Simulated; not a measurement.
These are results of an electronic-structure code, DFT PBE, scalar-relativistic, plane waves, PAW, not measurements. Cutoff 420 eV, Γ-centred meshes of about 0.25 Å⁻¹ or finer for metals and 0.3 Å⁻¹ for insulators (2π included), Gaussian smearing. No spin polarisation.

Relaxed structures of BaZr₂O₅, with energies over the first row. Coordination counts O atoms around Ba and Zr (those within 1.25 times the shortest such distance or 1.15 times the sum of covalent radii, 1.27 where that leaves under three; a plus sign parts nearer from farther groups).

```tsv
#	form	sites	V (Å³/atom)	coordination	ΔE (meV/atom)
1	Cmmm	Ba 2c; Zr 4i; O 2a, 4j, 4i	14.6	Ba 12, Zr 6	0
2	P4/mmm	Ba 1a; Zr 2h; O 4i, 1d	17.7	Ba 8, Zr 5	68
3	Cmcm	Ba 4c; Zr 8f; O 8f, 8f, 4c	17.1	Ba 6, Zr 5	78
```

A further structure, relaxed alike:

```
Ba Zr O
1.0
    -2.07978    2.07978   13.56358
     2.07978   -2.07978   13.56358
     2.07978    2.07978  -13.56358
Ba Zr O
2 4 10
Direct
  0.25000 0.75000 0.50000
  0.50000 0.50000 0.00000
  0.92202 0.92202 0.00000
  0.07798 0.07798 0.00000
  0.82798 0.32798 0.50000
  0.67202 0.17202 0.50000
  0.00000 0.00000 0.00000
  0.06726 0.56726 0.50000
  0.43274 0.93274 0.50000
  0.90920 0.40920 0.50000
  0.59080 0.09080 0.50000
  0.75000 0.25000 0.50000
  0.68274 0.68274 0.00000
  0.31726 0.31726 0.00000
  0.84080 0.84080 0.00000
  0.15920 0.15920 0.00000
```

**Question.** Place it among the others.

**Answer.** It is the lowest, 15 meV/atom below row 1, with space group I4_1/amd (No. 141) and 14.7 Å³/atom. Counting O atoms around Ba and Zr, this cell has Ba 8+4, Zr 6 and row 1 has Ba 12, Zr 6. Around Ba lie 4 O at 2.77 Å, 4 O at 2.94 Å, 4 O at 3.22 Å and 8 Zr at 3.62 Å; Zr has 6 O at 2.10–2.20 Å, 2 Zr at 3.29 Å and 4 Ba at 3.62 Å; around O on a site of symmetry -4m2 lie 2 Zr at 2.12 Å, 4 O at 2.77 Å and 4 Ba at 2.94 Å; O on a site of symmetry 2mm has 2 Zr at 2.10 Å, 2 Ba at 2.77 Å and 2 O at 2.77 Å; 1 more site not described.

With atoms moved at random, row 1 and row 2 came back. Row 3 and the further cell had no clear such test and can be saddle points. Some structure types and database cells were kept out of the candidates from the start, so a known form may be missing.

Time and hardware: 4 of the runs behind this (PBE cell relaxation; inputs of 8 to 16 atoms) took 90 s to 19 min of wall time each, on one thread of Arm Neoverse V2. Launch command: `dft run input.yaml --threads 1 --pin off --max-ram 2560MiB --backend cpu --events-out ev --progress --plain --runs-dir out`. The hosts were shared with other jobs. The program was a development build.
